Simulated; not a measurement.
Energy, volume and coordination in Sn2GeTe4

Level of theory: DFT PBE, scalar-relativistic, plane waves, PAW. Settings: cutoff 420 eV, Γ-centred meshes spaced at most about 0.3 Å⁻¹, and about 0.25 Å⁻¹ or finer for metals (2π included), Gaussian smearing. No spin polarisation.

Temperature and zero-point effects are left out. Rows are sorted by volume; energies count from the lowest form computed. Coordination counts Ge or Te atoms around Sn (for each partner element, those within 1.25 times its shortest distance or 1.15 times the sum of covalent radii, where it is the nearest in units of that sum or under 1.3; a plus sign parts groups by distance over the sum of covalent radii).

| row | form | source | atoms | coordination | V (Å³/atom) | gap on mesh (eV) | ΔE (meV/atom) |
| --- | --- | --- | --- | --- | --- | --- | --- |
| 1 | R-3m | invented | 7 | Sn 6 | 31.4 | 0 | 0 |
| 2 | R3m | invented | 7 | Sn 6 | 31.5 | 0 | 5 |
| 3 | P-3m1 | invented | 7 | Sn 3+3 | 32.1 | 0 | 42 |
| 4 | C2/m | invented | 7 | Sn 6 | 32.2 | 0 | ? |
| 5 | I-42m | invented | 7 | Sn 4+4 | 34.9 | 0 | 89 |
| 6 | spinel type, Fd-3m | invented | 14 | Sn 6 | 35.3 | 0 | 58 |

The cell of row 4:

```yaml
crystal:
  lattice:
    - [8.02556, -2.10819, 0.00000]
    - [8.02556, 2.10819, 0.00000]
    - [-3.37542, 0.00000, 6.65190]
  atoms:
    - { symbol: Sn, position: [0.25703, 0.25703, 0.27691] }
    - { symbol: Sn, position: [0.74297, 0.74297, 0.72309] }
    - { symbol: Ge, position: [0.00000, 0.00000, 0.00000] }
    - { symbol: Te, position: [0.88433, 0.88433, 0.55462] }
    - { symbol: Te, position: [0.11567, 0.11567, 0.44538] }
    - { symbol: Te, position: [0.37779, 0.37779, 0.03818] }
    - { symbol: Te, position: [0.62221, 0.62221, 0.96182] }
```

Problem. Estimate the missing energy, and say where the row ranks.

Solution. 21 meV/atom, which puts it above row 2 and below row 3. Counting Ge or Te atoms around Sn, row 4 and the lowest form (row 1) both have Sn 6.

An observed structure of this formula, if there is one, may be missing.

The k mesh leaves some 4 meV/atom of noise in the energy of each metallic cell. Weakly bound directions are ill-defined at this level, which has no dispersion term (R-3m, R3m, P-3m1, I-42m), and this can change margins and order among such cells. Spin–orbit coupling, which can matter for Te, is left out. The zero gap of R3m, P-3m1, Fd-3m, I-42m may come from the functional, which often closes small gaps. Cells relaxed within their symmetry can be saddle points. Some candidate types were left out of the draw beforehand, so a known form may be missing.
